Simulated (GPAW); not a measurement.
CuO:

```
CELL_PARAMETERS angstrom
2.83633 0.00000 0.00000
-1.41816 2.45633 0.00000
0.00000 0.00000 2.76811
ATOMIC_POSITIONS crystal
Cu 0.00000 0.00000 0.00000
O 0.66667 0.33333 0.50000
```

Measurements of this composition are mostly on another form, of space group No. 15.

Base run:

* Program: GPAW 26.7.0
* Functional: PBEsol
* Potentials or basis: PAW data sets generated in the run's folder for this functional
* Cutoff: 800 eV
* Basis: pw
* k mesh: 8 × 8 × 7
* Occupations: fermi-dirac, width 0.05 eV
* Spin: no spin polarisation

Its results: pressure -7.7 GPa.

Q: The run is repeated on the same cell with these changes: functional from PBEsol to PW91. What comes out?

A: Pressure 0.1 GPa.

PW91 binds less tightly than PBEsol, so the same cell stands under more pressure.

Caveats: an odd number of electrons without spin polarisation forces a metal; a magnetic or distorted state may lie lower; the run has no spin polarisation.

Not every run made on this cell is shown here.

Wall-clock times with 2 atoms in the input: PBEsol band structure, 51 s; PW91 band structure, 52 s. They ran on one thread of Intel Xeon Platinum 8259CL (Skylake/Cascade Lake). Each time covers all that its run computed. The hosts were shared, so the times are rough.
